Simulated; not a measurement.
The system is MgSe.

```
CELL_PARAMETERS angstrom
3.44798 0.00000 0.00000
0.00000 3.44798 0.00000
0.00000 0.00000 3.44798
ATOMIC_POSITIONS crystal
Mg 0.00000 0.00000 0.00000
Se 0.50000 0.50000 0.50000
```

The cell was built by a generator and needn't be a form met in nature.

Below is the output of the program for this cell. Logs are shortened: lines on timing, memory, paths and dates and some standing lists are left out, and cuts for length are marked.

```text
GPUs: using 1 of 1 available (devices: 1).
Engine: dft, x86_64-unknown-linux-gnu
Pseudopotentials: kind: paw
Pseudopotential: Mg, paw, valence charge 10, recommended cutoff 420 eV (normal), Mg.paw
Pseudopotential: Se, paw, valence charge 16, recommended cutoff 420 eV (normal), Se.paw
Functional definition: unnamed
  parameter a_1 = 0.25
  parameter omega_1 = 0.207/angstrom
  exchange = pbe_x(mu = 0.12345679012345678) + (-a_1)*hjs_pbesol_x_sr(omega_1) + a_1*exact_x_sr(omega_1)
  correlation = pbe_c(beta = 0.046)
device memory: the entry about to start is reckoned to put 0.4 GiB on a device that reports 38.2 GiB free (of which the cap on the GPU budget leaves the run 18.0 GiB)
GPU FFT provider: cuFFT
GPU libraries: cuBLAS 13.8.2, cuFFT 12.4.0, cuSOLVER 12.3.4
Crystal: 2 atoms, lattice volume = 40.992 Å³
Basis set: ecut = 420 eV, 799 PW (Γ), exchange–correlation on 48×48×48 points (8 copies of the dense FFT grid, shifted against one another)
Bands: 17, of which v1, the nominal top of the filled ones, is band 13 counted from 1 (12 counted from 0)
Symmetry: 48 space group operations
Space group: Pm-3m (ITA 221), of the structure as read, at distance tolerance 3.4e-5 Å
k-points: 10 of 64
Non-local potential: Mg, projectors of the file, l = 0: 3, l = 1: 2, l = 2: 1
Non-local potential: Se, projectors of the file, l = 0: 2, l = 1: 2, l = 2: 3, l = 3: 1
PAW form: soft (Blöchl's): semilocal exchange-correlation on the pseudo side does not see the compensation charge
PAW frozen core: Mg, regenerated for the run's functional, and the local potential with it (the file was generated under x = pbe(κ = 0.804, μ = 0.2195149727645171), c = pbe(β = 0.06672455060314922))
PAW frozen core: Se, regenerated for the run's functional, and the local potential with it (the file was generated under x = pbe(κ = 0.804, μ = 0.2195149727645171), c = pbe(β = 0.06672455060314922))
PAW one-centre angular grid: Mg, 110 points (default); XC on 64 Gauss nodes
PAW one-centre angular grid: Se, 590 points (default); XC on 64 Gauss nodes
Initial density: superposition of atomic densities (neutral atoms: chi_scale 0, normalization atom), corrected by the library's trained network
Initial wavefunctions: pseudopotential atomic-orbital guess
GPU buffer pool allocated for 13824 grid points (all kernels)
GPU transforms: local potential and band sums: pruned to the plane-wave sphere, on 24×24×24
Functional: x = pbesol(κ = 0.804, μ = 0.12345679012345678), c = pbesol(β = 0.046), warm-up for x = hjs_pbesol + 0.25 (exact − hjs_pbesol) at short range (ω = 0.207 Å⁻¹), c = pbesol(β = 0.046)
SCF iter   1: F=—  HF=-7337.602460 eV  |F-HF|=—  |Δ(HF+E_count)|=         —  Δρ=4.81e-3  dr2=1.93e-2  ethr=1.77e-3  ⟨swp⟩=7.9  Hψ=690  notcnv=0
[... 212 lines left out ...]
Harris-Foulkes:  -7355.638103 eV  (|F-HF|=1.82e-12)
Internal energy: -7355.635855 eV  (E = F + TS)
E sigma→0 (E₀):  -7355.636979 eV
Entropy (-TS):   -0.002248 eV (-1.124 meV/atom)
Fermi energy:    9.136441 eV
--- Per-component energies (eV) ---
  E_band       = -772.310875
  E_kinetic    = 196.440521
  E_local      = -3722.130863  (includes V_loc(G=0)·N_el)
  E_nonlocal   = -497.953493
  E_hartree    = 1640.883439
  E_xc         = -107.869038
  E_vxc        = -110.202223  (∫ρ·V_xc dr)
  E_exx        = -119.606590  (= α·E_x^exact, valence–valence)
  E_paw        = -2070.951997  (= ΣΔE_a)
  E_vpaw       = 318.982140  (= ΣTr[D̂ρ^β])
  E_aug_tail   = -0.000590  (compensation charges beyond the density's cutoff)
  E_ewald      = -2674.132801
  E_core_change = -0.314443  (= ΣΔE_core)
  E_smearing   = -0.002248  (= −TS)
  E_closure    = -0.000000  (closes the sum)
  Σ components = -7355.638103   (vs F -7355.638103, Δ=0.00e0)
--- Forces (eV/Å), atoms counted from 1 ---
  atom   1  Mg    -0.00000000     0.00000000    -0.00000000
  atom   2  Se     0.00000000    -0.00000000    -0.00000000
  max |Σ_I F_I| component: 4.48e-25 eV/Å
--- Stress (GPa, compression-positive) ---
       -0.040233      -0.000000       0.000000
       -0.000000      -0.040233       0.000000
        0.000000       0.000000      -0.040233
  P = ⅓ Tr σ = -0.0402 GPa (-0.402 kbar)
--- Band table (eV; the first three rows and the last of 10) ---
  k-point 0: bands = ["-73.0847", "-42.0348", "-42.0348", "-42.0339", "-42.0339", "-42.0339", "-38.1360", "-38.1360", "-38.1360", "-6.5893", "7.5224", "7.5224", "7.5224", "9.6884", "13.7124", "13.7124", "21.6008"]
  k-point 1: bands = ["-73.0845", "-42.0348", "-42.0342", "-42.0342", "-42.0339", "-42.0337", "-38.1398", "-38.1356", "-38.1356", "-6.0901", "3.8608", "7.9512", "7.9512", "11.4985", "14.5447", "16.6546", "18.5183"]
  k-point 2: bands = ["-73.0843", "-42.0348", "-42.0345", "-42.0345", "-42.0338", "-42.0325", "-38.1436", "-38.1351", "-38.1351", "-5.4367", "1.6626", "8.4787", "8.4787", "12.8657", "15.7145", "16.6336", "16.6336"]
  k-point 9: bands = ["-73.0835", "-42.0349", "-42.0349", "-42.0349", "-42.0314", "-42.0314", "-38.1416", "-38.1416", "-38.1416", "-3.5930", "4.8918", "4.8918", "4.8918", "10.7613", "10.7613", "10.7613", "13.7399"]
--- Relaxed structure (3 steps of the walk, 3 accepted, 1 SCFs on fresh bases) ---
  F+E_penalty+E_count = -7355.63810300 eV   max|allowed force component| = 5.342e-25 eV/Å   (the final SCF, on the basis selected at the relaxed cell)
  cell:  # Å, volume = 39.6675 Å³
    - [3.410450234492408, 1.9259299443872356e-34, 1.9259299443872356e-34]
    - [-3.209883240645393e-34, 3.410450234492408, 0.0]
    - [1.9259299443872356e-34, 0.0, 3.410450234492408]
  atoms:
    - { symbol: Mg, position: [-8.564703337630947e-34, 5.585676089724372e-34, -1.3547047491814697e-46] }
    - { symbol: Se, position: [0.5, 0.5, 0.5] }
```

Question: What input gives this log?

Answer: Relaxation of cell and atoms with HSEsol, no spin polarisation. The files as run (others can give the same):

input
```
crystal:
  lattice:
    - [3.44798, 0.0, 0.0]
    - [0.0, 3.44798, 0.0]
    - [0.0, 0.0, 3.44798]
  atoms:
    - { symbol: Mg, position: [0.0, 0.0, 0.0] }
    - { symbol: Se, position: [0.5, 0.5, 0.5] }
hamiltonian:
  xc:
    exchange: hjs_pbesol
    correlation: pbesol
    exx: { coeff: 0.25, omega: 0.207 }
  pseudopotentials: { kind: paw }
kpoints:
  mp_grid: { grid: [4, 4, 4] }
scf:
  occupations: { method: fermi_dirac, width: 0.05 }
output:
  forces: true
  stress: true
  eigenvalues: true
relax:
  f_tol: 0.01
  max_steps: 40
  cell: { stress_tol: 0.05 }
```

Caveat: the k mesh is coarse (spacing up to 0.46 Å⁻¹), so the values aren't converged, least of all with exact exchange; the plane-wave basis is chosen anew once the cell has moved, so the energies of steps on either side of that aren't comparable; the PAW data sets come from PBE, with cores solved anew for the run's functional, which leaves a small shift of forces and pressure.

Time and hardware: the HSEsol cell relaxation behind this (2 atoms in its input) took 20 s of wall time on one NVIDIA H100 GPU, with 2 threads of AMD EPYC 7R13 (Zen 3). The host was shared with other jobs. The program was a development build.
